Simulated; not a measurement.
Level of theory: DFT PBE, scalar-relativistic, plane waves, PAW. Cutoff 420 eV, Γ-centred meshes of about 0.25 Å⁻¹ or finer for metals and 0.3 Å⁻¹ for insulators (2π included), Gaussian smearing. No spin polarisation.

Relaxed structures of CdIn₂O₂, with energies over the first row. Coordination counts O atoms around Cd and In (those within 1.25 times the shortest such distance or 1.15 times the sum of covalent radii; the shortest distance is added where it exceeds 1.18 times the sum of covalent radii).

| # | form | sites | V (Å³/atom) | coordination | ΔE (meV/atom) |
| --- | --- | --- | --- | --- | --- |
| 1 | P6_3/mmc | Cd 2a; In 4f; O 4f | 21.2 | Cd 6 from 3.6 Å, In 3 | 0 |
| 2 | P-3m1 | Cd 1a; In 2c; O 2d | 21.5 | Cd 6 from 3.6 Å, In 3 | 6 |
| 3 | I4/mmm | Cd 2a; In 4e; O 4d | 17.2 | Cd 8 from 3.3 Å, In 4 | 19 |
| 4 | P-3m1 | Cd 1a; In 2d; O 2d | 17.8 | Cd 6, In 3 from 2.5 Å | 47 |
| 5 | Ibam | Cd 4a; In 8j; O 8j | 20.2 | Cd 4, In 2 | 50 |

A further structure, relaxed alike:

```cif
data_structure
_symmetry_space_group_name_H-M 'P-3m1'
_symmetry_Int_Tables_number 164
_cell_length_a 3.6399
_cell_length_b 3.6399
_cell_length_c 7.8561
_cell_angle_alpha 90.000
_cell_angle_beta 90.000
_cell_angle_gamma 120.000
_cell_volume 90.14
loop_
_atom_site_label
_atom_site_type_symbol
_atom_site_symmetry_multiplicity
_atom_site_Wyckoff_symbol
_atom_site_fract_x
_atom_site_fract_y
_atom_site_fract_z
_atom_site_occupancy
Cd1 Cd 1 a 0.00000 0.00000 0.00000 1
In1 In 2 d 0.33333 0.66667 0.31115 1
O1 O 2 d 0.33333 0.66667 0.61146 1
```

**Question.** Place it among the others.

**Answer.** It is the lowest, 42 meV/atom below row 1, with space group P-3m1 (No. 164) and 18.0 Å³/atom. Counting O atoms around Cd and In, this cell has Cd 6 from 3.7 Å, In 4 and row 1 has Cd 6 from 3.6 Å, In 3. Around Cd lie 6 In at 3.22 Å, 6 Cd at 3.64 Å and 6 O at 3.71 Å; In is surrounded by 3 O at 2.19 Å, 1 O at 2.36 Å and 3 Cd at 3.22 Å; O has 3 In at 2.19 Å, 1 In at 2.36 Å, 3 O at 2.74 Å, 6 O at 3.64 Å and 3 Cd at 3.71 Å.

The k mesh leaves some 4 meV/atom of noise in the energy of each metallic cell. No dispersion correction is applied, so the spacing and binding between layers, chains or molecules are poorly described (P6_3/mmc, P-3m1 at 21.5 Å³/atom, P-3m1 at 17.8 Å³/atom), and this can change margins and order among such cells. Trial moments fell under 0.15 μB along the way in P-3m1, P6_3/mmc, I4/mmm and Ibam; another start might hold them. With atoms moved at random, row 1 (by 40 meV/atom) fell into a lower structure and the further cell came back. Row 2, row 3, row 4 and row 5 had no clear such test and can be saddle points. Some types were kept out of the candidates beforehand, so the set may lack a known form.

Wall times, where recorded: PBE single point (12 runs, 5 to 10 atoms), 8.8 to 61 s each on one thread; PBE cell relaxation (6 runs, 5 to 10 atoms), 72 s to 9.1 min each on one thread; PBE phonon run, 5.4 min on 3 threads. They ran on Arm Neoverse V2. Launch command of the longest: `dft run input.yaml --threads 1 --pin off --max-ram 2560MiB --backend cpu --events-out ev --progress --plain --runs-dir out`. Each time covers all that its run computed. The hosts were shared with other jobs. The program was a development build.
